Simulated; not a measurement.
The calculation used DFT PBE, scalar-relativistic, plane waves, PAW. All cells share a 420 eV cutoff and Γ-centred k meshes spaced about 0.3 Å⁻¹ or finer (0.25 for metals, 2π included). No spin polarisation in the final relaxations.

These are static total energies at zero pressure. All come from trial cells, and lower structures may exist.

Problem. Order these relaxed structures of P3C by energy, lowest first, with the energy over the lowest of them.
1.

```
P C
1.0
     4.50747    0.00000    0.00000
     0.00000    6.30818    0.00000
    -2.14915    0.00000    5.28930
P C
6 2
Direct
  0.83754 0.50000 0.80283
  0.54034 0.77838 0.81243
  0.54034 0.22162 0.81243
  0.16246 0.50000 0.19717
  0.45966 0.77838 0.18757
  0.45966 0.22162 0.18757
  0.16144 0.00000 0.06757
  0.83856 0.00000 0.93243
```

2.

```
P C
1.0
     3.13225    1.80841    3.62886
    -3.13225    1.80841    3.62886
     0.00000   -3.61682    3.62886
P C
6 2
Direct
  0.26585 0.78842 0.26585
  0.78842 0.26585 0.26585
  0.26585 0.26585 0.78842
  0.73415 0.21158 0.73415
  0.73415 0.73415 0.21158
  0.21158 0.73415 0.73415
  0.14704 0.14704 0.14704
  0.85296 0.85296 0.85296
```

3.

```
P C
1.0
     6.23071    0.00000    0.00000
    -3.11535    5.39595    0.00000
     0.00000    0.00000    4.05459
P C
6 2
Direct
  0.17120 0.34241 0.83433
  0.17120 0.82880 0.83433
  0.65759 0.82880 0.83433
  0.82880 0.17120 0.16567
  0.34241 0.17120 0.16567
  0.82880 0.65759 0.16567
  0.33333 0.66667 0.91958
  0.66667 0.33333 0.08042
```

Solution. 1 (0 meV/atom), 2 (37 meV/atom), 3 (86 meV/atom). Forms: 1 P2/m; 2 R-3m; 3 P-3m1. Counting P atoms around C (those within 1.25 times the shortest such distance or 1.15 times the sum of covalent radii, 1.27 where that leaves under three): cell 1 has C 2; cell 2 has C 3; cell 3 has C 3. Cell 1 holds P–P chains (shortest 2.18 Å) and C–C pairs (shortest 1.37 Å); cell 2 holds P–P units of three or more atoms (shortest 2.30 Å); cell 3 holds P–P units of three or more atoms (shortest 2.28 Å). Even the lowest lies +0.33 eV/atom against the elements.

No dispersion correction is applied, so the spacing and binding between layers, chains or molecules are poorly described (P2/m, R-3m, P-3m1), and this can change margins and order among such cells. With atoms moved at random, P2/m came back. Without a clear test, and held by symmetry: R-3m and P-3m1.

Some candidate types were left out of the draw beforehand, so a known form may be missing.

Run times: 6 of the runs behind this (PBE cell relaxation; inputs of 8 atoms) took 13 to 90 s of wall time each (median 51 s), on one thread of Intel Xeon Platinum 8259CL (Skylake/Cascade Lake). Launch command: `dft run input.yaml --threads 1 --pin off --max-ram 2560MiB --backend cpu --events-out ev --progress --plain --runs-dir out`. The hosts were shared, so the times are rough. The program was a development build.
